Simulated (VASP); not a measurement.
**VASP 6.6.1, PBE single-point calculation, GaAs (strained zincblende)**

INCAR

```
SIGMA = 0.02
LCHARG = .TRUE.
NELM = 120
ENCUT = 520
NSW = 0
LELF = .TRUE.
LREAL = .FALSE.
ISMEAR = -1
EDIFF = 1E-7
PREC = Accurate
NBANDS = 16
ISIF = 2
LWAVE = .FALSE.
GGA = PE
IBRION = -1
LASPH = .TRUE.
```

KPOINTS

```
KPOINTS created by Atomic Simulation Environment
0
Gamma
8 8 8
0 0 0
```

KPOINTS_OPT

```
special points
6
Reciprocal
0.0000000000 0.0000000000 0.0000000000 1
-0.5000000000 -0.5000000000 0.0000000000 1
-0.3750000000 -0.3750000000 0.2500000000 1
-0.3750000000 0.0000000000 0.3750000000 1
0.0000000000 0.0000000000 0.5000000000 1
-0.5000000000 -0.2500000000 0.2500000000 1
```

POSCAR

```
Ga As
 1.0000000000000000
     0.0407578471000000    2.8313466658999999    2.8313466658999999
     2.8313466658999999    0.0407578471000000    2.8313466658999999
     2.8313466658999999    2.8313466658999999    0.0407578471000000
 Ga  As
   1   1
Cartesian
  0.0055623797537126  0.0055623797537126  0.0055623797537126
  1.4203004149712875  1.4203004149712875  1.4203004149712872
```

VASP ran with the recommended PBE PAW datasets (18 valence electrons in the cell).

Command

```
mpirun -np 1 vasp_std
```

OSZICAR

```
N       E                     dE             d eps       ncg     rms          rms(c)
DAV:   1     0.818081616844E+02    0.81808E+02   -0.89454E+03  2144   0.156E+03
DAV:   2    -0.206663757311E+01   -0.83875E+02   -0.80177E+02  2376   0.307E+02
DAV:   3    -0.829544054434E+01   -0.62288E+01   -0.62079E+01  2464   0.652E+01
DAV:   4    -0.838596520936E+01   -0.90525E-01   -0.90512E-01  2552   0.865E+00
DAV:   5    -0.838723009192E+01   -0.12649E-02   -0.12648E-02  2592   0.920E-01    0.296E+00
DAV:   6    -0.824221679609E+01    0.14501E+00   -0.21212E-01  3208   0.808E+00    0.179E+00
DAV:   7    -0.822111796107E+01    0.21099E-01   -0.66786E-02  2536   0.189E+00    0.563E-01
DAV:   8    -0.822193298168E+01   -0.81502E-03   -0.10582E-02  2488   0.116E+00    0.117E-01
DAV:   9    -0.822233055922E+01   -0.39758E-03   -0.94984E-04  2472   0.354E-01    0.495E-02
DAV:  10    -0.822239603972E+01   -0.65480E-04   -0.74844E-05  2824   0.944E-02    0.269E-02
DAV:  11    -0.822244503531E+01   -0.48996E-04   -0.67692E-05  2336   0.634E-02    0.281E-03
DAV:  12    -0.822244534013E+01   -0.30482E-06   -0.13566E-06  2720   0.171E-02    0.148E-03
DAV:  13    -0.822244555561E+01   -0.21548E-06   -0.49205E-07  2488   0.457E-03    0.640E-04
DAV:  14    -0.822244554514E+01    0.10470E-07   -0.83380E-09  1920   0.775E-04
   1 F= -.82224455E+01 E0= -.82224455E+01  d E =-.193211E-08
       N       E                     dE             ncg
DAV:   1     0.152713330441E+04   -0.32403E+04      192
DAV:   2     0.101076246630E+04   -0.51637E+03      224
DAV:   3     0.970543276384E+03   -0.40219E+02      232
DAV:   4     0.969954075614E+03   -0.58920E+00      264
DAV:   5     0.969946492863E+03   -0.75828E-02      232
DAV:   6     0.969946189093E+03   -0.30377E-03      288
DAV:   7     0.969946183329E+03   -0.57642E-05      232
DAV:   8     0.969946182986E+03   -0.34342E-06      240
DAV:   9     0.969946182962E+03   -0.23632E-07      192
```

From OUTCAR

```
k-points           NKPTS =     65   k-points in BZ     NKDIM =     65   number of bands    NBANDS=     16

   NELECT =      18.0000    total number of electrons

   dimension x,y,z NGX =    30 NGY =   30 NGZ =   30
   dimension x,y,z NGXF=    60 NGYF=   60 NGZF=   60

  energy-cutoff  :      520.00
  volume of cell :       44.41
      direct lattice vectors                 reciprocal lattice vectors
     0.040757847  2.831346666  2.831346666    -0.180454062  0.177893250  0.177893250
     2.831346666  0.040757847  2.831346666     0.177893250 -0.180454062  0.177893250
     2.831346666  2.831346666  0.040757847     0.177893250  0.177893250 -0.180454062

 k-points in reciprocal lattice and weights: KPOINTS created by Atomic Simulation Env
   0.00000000  0.00000000  0.00000000       0.002
   0.12500000  0.00000000 -0.00000000       0.012
   0.25000000  0.00000000 -0.00000000       0.012
   0.37500000  0.00000000 -0.00000000       0.012
   0.50000000  0.00000000 -0.00000000       0.006
   0.12500000  0.12500000  0.00000000       0.012
   0.25000000  0.12500000 -0.00000000       0.023
   0.37500000  0.12500000 -0.00000000       0.023
   ...

 E-fermi :   4.4495

 k-point     1 :       0.0000    0.0000    0.0000
  band No.  band energies     occupation
      1     -10.7460      2.00000
      2     -10.7460      2.00000
      3     -10.7457      2.00000
      4     -10.6625      2.00000
      5     -10.6625      2.00000
      6      -8.7544      2.00000
      7       3.9723      2.00000
      8       4.1549      2.00000
      9       4.1549      2.00000
     10       4.7301      0.00000
     11       7.6913      0.00000
     12       7.9080      0.00000
     13       7.9080      0.00000
     14      11.7419      0.00000
     15      14.2623      0.00000
     16      14.2623      0.00000

 k-point     2 :       0.1250    0.0000   -0.0000
  band No.  band energies     occupation
      1     -10.7611      2.00000
      2     -10.7421      2.00000
      3     -10.7418      2.00000
      4     -10.6629      2.00000
      5     -10.6625      2.00000
      6      -8.5646      2.00000
      7       2.1806      2.00000
      8       3.7552      2.00000
      9       3.9017      2.00000
     10       5.7217      0.00000
     11       8.0676      0.00000
     12       8.2623      0.00000
     13       8.3873      0.00000
     14      12.7076      0.00000
     15      13.3247      0.00000
     16      13.4236      0.00000

 k-point     3 :       0.2500    0.0000   -0.0000
  band No.  band energies     occupation
      1     -10.7936      2.00000
      2     -10.7339      2.00000
      3     -10.7334      2.00000
      4     -10.6627      2.00000
      5     -10.6615      2.00000
      6      -8.0339      2.00000
      7      -0.0402      2.00000
      8       3.3079      2.00000
      9       3.4309      2.00000
     10       5.5405      0.00000
     11       8.6131      0.00000
     12       8.7586      0.00000
     13      10.1678      0.00000
     14      12.9847      0.00000
     15      13.0982      0.00000
     16      13.2532      0.00000

 k-point     4 :       0.3750    0.0000   -0.0000
  band No.  band energies     occupation
      1     -10.8224      2.00000
      2     -10.7276      2.00000
      3     -10.7268      2.00000
      4     -10.6608      2.00000
      5     -10.6586      2.00000
      6      -7.3188      2.00000
      7      -1.8405      2.00000
      8       2.9677      2.00000
      9       3.0693      2.00000
     10       5.1981      0.00000
     11       8.7142      0.00000
     12       8.8072      0.00000
     13      11.7693      0.00000
     14      13.1222      0.00000
     15      14.2033      0.00000
     16      14.5277      0.00000

 k-point     5 :       0.5000    0.0000   -0.0000
  band No.  band energies     occupation
      1     -10.8335      2.00000
      2     -10.7256      2.00000
      3     -10.7246      2.00000
      4     -10.6594      2.00000
      5     -10.6568      2.00000
      6      -6.9060      2.00000
      7      -2.6244      2.00000
      8       2.8463      2.00000
      9       2.9395      2.00000
     10       5.0693      0.00000
     11       8.6594      0.00000
     12       8.7433      0.00000
     13      11.8241      0.00000
     14      14.6334      0.00000
     15      15.8060      0.00000
     16      16.3124      0.00000

 k-point     6 :       0.1250    0.1250    0.0000
  band No.  band energies     occupation
      1     -10.7687      2.00000
      2     -10.7388      2.00000
      3     -10.7383      2.00000
      4     -10.6656      2.00000
      5     -10.6605      2.00000
      6      -8.5047      2.00000
      7       2.1205      2.00000
      8       3.3540      2.00000
      9       3.4894      2.00000
     10       6.5221      0.00000
     11       7.2033      0.00000
     12       8.7659      0.00000
     13       8.8716      0.00000
     14      12.1338      0.00000
     15      13.0624      0.00000
     16      14.5151      0.00000

 k-point     7 :       0.2500    0.1250   -0.0000
  band No.  band energies     occupation
      1     -10.7941      2.00000
      2     -10.7321      2.00000
      3     -10.7296      2.00000
      4     -10.6681      2.00000
      5     -10.6588      2.00000
      6      -8.0892      2.00000
      7       0.4788      2.00000
      8       2.8230      2.00000
      9       2.9433      2.00000
     10       6.6189      0.00000
     11       7.6527      0.00000
     12       9.4974      0.00000
     13       9.7017      0.00000
     14      11.9875      0.00000
     15      14.2458      0.00000
     16      14.3269      0.00000

 k-point     8 :       0.3750    0.1250   -0.0000
  band No.  band energies     occupation
      1     -10.8204      2.00000
      2     -10.7264      2.00000
      3     -10.7222      2.00000
      4     -10.6669      2.00000
      5     -10.6573      2.00000
      6      -7.4199      2.00000
      7      -1.3131      2.00000
      8       2.2744      2.00000
      9       2.5583      2.00000
     10       6.3281      0.00000
     11       8.3168      0.00000
     12       9.6590      0.00000
     13      10.4331      0.00000
     14      13.4149      0.00000
     15      14.2977      0.00000
     16      15.1308      0.00000

 k-point     9 :       0.5000    0.1250    0.0000
  band No.  band energies     occupation
      1     -10.8351      2.00000
      2     -10.7236      2.00000
      3     -10.7196      2.00000
      4     -10.6626      2.00000
      5     -10.6577      2.00000
      6      -6.8352      2.00000
      7      -2.4565      2.00000
      8       1.8426      2.00000
      9       2.5496      2.00000
     10       6.1299      0.00000
     11       8.4186      0.00000
     12       9.3753      0.00000
     13      12.0053      0.00000
     14      13.7820      0.00000
     15      15.4509      0.00000
     16      16.0004      0.00000

 k-point    10 :      -0.3750    0.1250    0.0000
  band No.  band energies     occupation
      1     -10.8315      2.00000
      2     -10.7238      2.00000
      3     -10.7216      2.00000
      4     -10.6620      2.00000
      5     -10.6591      2.00000
      6      -6.9750      2.00000
      7      -2.2011      2.00000
      8       1.7149      2.00000
      9       2.8283      2.00000
     10       6.1534      0.00000
     11       8.6185      0.00000
     12       9.1138      0.00000
     13      11.8598      0.00000
     14      13.7050      0.00000
     15      13.9654      0.00000
     16      16.0070      0.00000

 k-point    11 :      -0.2500    0.1250    0.0000
  band No.  band energies     occupation
      1     -10.8110      2.00000
      2     -10.7288      2.00000
      3     -10.7266      2.00000
      4     -10.6654      2.00000
      5     -10.6594      2.00000
      6      -7.6505      2.00000
      7      -0.7653      2.00000
      8       1.9621      2.00000
      9       3.3038      2.00000
     10       6.3589      0.00000
     11       8.7784      0.00000
     12       8.8439      0.00000
     13      10.2498      0.00000
     14      12.3367      0.00000
     15      13.9536      0.00000
     16      15.3772      0.00000

 k-point    12 :      -0.1250    0.1250    0.0000
  band No.  band energies     occupation
      1     -10.7824      2.00000
      2     -10.7376      2.00000
      3     -10.7339      2.00000
      4     -10.6652      2.00000
      5     -10.6608      2.00000
      6      -8.2576      2.00000
      7       0.9853      2.00000
      8       2.7238      2.00000
      9       3.7565      2.00000
     10       6.3452      0.00000
     11       8.1376      0.00000
     12       8.2838      0.00000
     13       9.6154      0.00000
     14      12.2912      0.00000
     15      13.4015      0.00000
     16      13.9929      0.00000

 ...

  Total        1.3386399      1.3386399      1.3386399     -0.2384531     -0.2384531     -0.2384531
  in kB       48.2886332     48.2886332     48.2886332     -8.6016972     -8.6016972     -8.6016972
  external PRESSURE =      48.2886332 kB  Pullay stress =       0.0000000 kB

 POSITION                                       TOTAL-FORCE (eV/Angst)
 -----------------------------------------------------------------------------------
      0.00556      0.00556      0.00556         0.010790      0.010790      0.010790
      1.42030      1.42030      1.42030        -0.010790     -0.010790     -0.010790
 -----------------------------------------------------------------------------------
    total drift:                                0.000163      0.000163      0.000163

  FREE ENERGIE OF THE ION-ELECTRON SYSTEM (eV)
  ---------------------------------------------------
  free  energy   TOTEN  =        -8.2224455451 eV

  energy  without entropy=       -8.2224455432  energy(sigma->0) =       -8.22244554
```

```
gap between bands v and c : 0.58 eV
least direct gap          : 0.58 eV
pressure                  : 4.8 GPa
largest force             : 0.02 eV/Å
```

Band v is the last that the valence electrons fill when counted band by band, and c is the next.

The run took about 22 s on one core of a shared host (Intel Xeon 6975P-C) and held 0.22 GiB at most.
